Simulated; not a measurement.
What a change of settings does: Mo₂N (1H layer)

First run: DFT, PBE, PAW with the program's default frozen-core files, scalar-relativistic.

Command: `dft run input.yaml --threads 1 --pin off --max-ram 3584MiB --backend cpu --events-out ev --progress --plain --runs-dir out` It took 20 s on 1 thread of Arm Neoverse V1, on a shared host, peak memory 0.36 GiB.

```yaml
crystal:
  lattice:
    - [2.7439661664, 0.0, 0.0]
    - [-1.3719830832, 2.3763444072, 0.0]
    - [0.0, 0.0, 18.7237]
  atoms:
    - { symbol: "N", position: [0.0, 0.0, 0.5] }
    - { symbol: Mo, position: [0.3333333333, 0.6666666667, 0.5727345792] }
    - { symbol: Mo, position: [0.3333333333, 0.6666666667, 0.4272654208] }
kpoints:
  mp_grid: { grid: [18, 18, 1] }
  band_path:
    path:
      - [0.0, 0.0, 0.0]
      - [0.5, 0.0, 0.0]
      - [0.3333333333, 0.3333333333, 0.0]
      - [0.0, 0.0, 0.0]
      - [0.0, 0.0, 0.5]
      - [0.5, 0.0, 0.5]
      - [0.3333333333, 0.3333333333, 0.5]
      - [0.0, 0.0, 0.5]
      - [0.5, 0.0, 0.5]
    npoints: 8
scf:
  occupations: { method: fermi_dirac, width: 0.03 }
hamiltonian:
  xc: pbe
  pseudopotentials: { kind: paw }
output:
  forces: true
  stress: true
  eigenvalues: true
efield:
  axis: 3
  amplitude: 0
  dipole_correction: true
```

The layer was relaxed from a prototype, whose stability wasn't tested.

This run: both vectors of the relaxed plane scaled by 0.97.

It converges in 7 SCF iterations, largest force 1.213 eV/Å, work function 4.70 eV, cutoff 420 eV.

A second input differs as follows:

```diff
   occupations: { method: fermi_dirac, width: 0.03 }
+  max_iter: 100
 hamiltonian:
   dipole_correction: true
+accuracy: 2.5
```

What is wrong with it, and what does the program do?

The change was made to test a value of the wrong type. The run is refused before any iteration. The log ends:
```
Error: YAML parse error: error: line 38 column 1: unknown variant `2.5`, expected one of low, medium, high
  --> <input>:38:1
   |
36 |   amplitude: 0
37 |   dipole_correction: true
38 | accuracy: 2.5
   | ^ unknown variant `2.5`, expected one of low, medium, high
```
